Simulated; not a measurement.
Suppose Sc3B2N takes space group Cmmm (No. 65), with Sc on 4j and 2a; B on 4i; N on 2c. The guess for Sc3B2N was proposed by analogy with related compounds.

The calculation used DFT PBE, scalar-relativistic, plane waves, PAW. Cutoff 420 eV, Γ-centred mesh, Gaussian smearing, no spin polarisation.

The zero of energy is the elements' standard structures at the same level (N₂ as a molecule); no fitted shifts are applied.

Problem. Predict the relaxed structure.

Solution.

Space group Cmmm (No. 65). a = 3.171 Å, b = 14.280 Å, c = 3.387 Å, α = 90.00°, β = 90.00°, γ = 90.00°
```json
{"atom": "Sc", "site": "4j", "symmetry": "m2m", "x": "0.5000", "y": "0.8445", "z": "0.5000"}
{"atom": "Sc", "site": "2a", "symmetry": "mmm", "x": "0.0000", "y": "0.0000", "z": "0.0000"}
{"atom": "B", "site": "4i", "symmetry": "m2m", "x": "0.0000", "y": "0.7803", "z": "0.0000"}
{"atom": "N", "site": "2c", "symmetry": "mmm", "x": "0.5000", "y": "0.0000", "z": "0.5000"}
```

Sc on a site of symmetry m2m has 1 N at 2.22 Å and 6 B at 2.46–2.49 Å; Sc on a site of symmetry mmm is surrounded by 4 N at 2.32 Å and 2 B at 3.14 Å; B is surrounded by 2 B at 1.81 Å and 6 Sc at 2.46–2.49 Å; around N lie 6 Sc at 2.22–2.32 Å. Another local minimum with the same sites may exist.

Problem. And its energy and gap?

Solution. The energy over the elements is −0.96 eV/atom and the gap on the 10×10×10 mesh of the 6-atom cell is 0 eV (a metal).

The last run used Gaussian smearing of 0.10 eV. A later test with randomly moved atoms came back to the same energy, though modes that don't fit the test's cell weren't probed. Another cell of the same search, in P3m1, lies 70 meV/atom lower, so this cell isn't the stable form at this level.

Wall times with 6 atoms in the input, where recorded: PBE single point (2 runs), 52 to 54 s each; PBE cell relaxation (3 runs), 22 s to 2.3 min each. They ran on one thread of Intel Xeon Platinum 8259CL (Skylake/Cascade Lake). Launch command: `dft run input.yaml --threads 1 --pin off --max-ram 2560MiB --backend cpu --events-out ev --progress --plain --runs-dir out`. Each time covers all that its run computed. The hosts were shared, so the times are rough. The program was a development build.
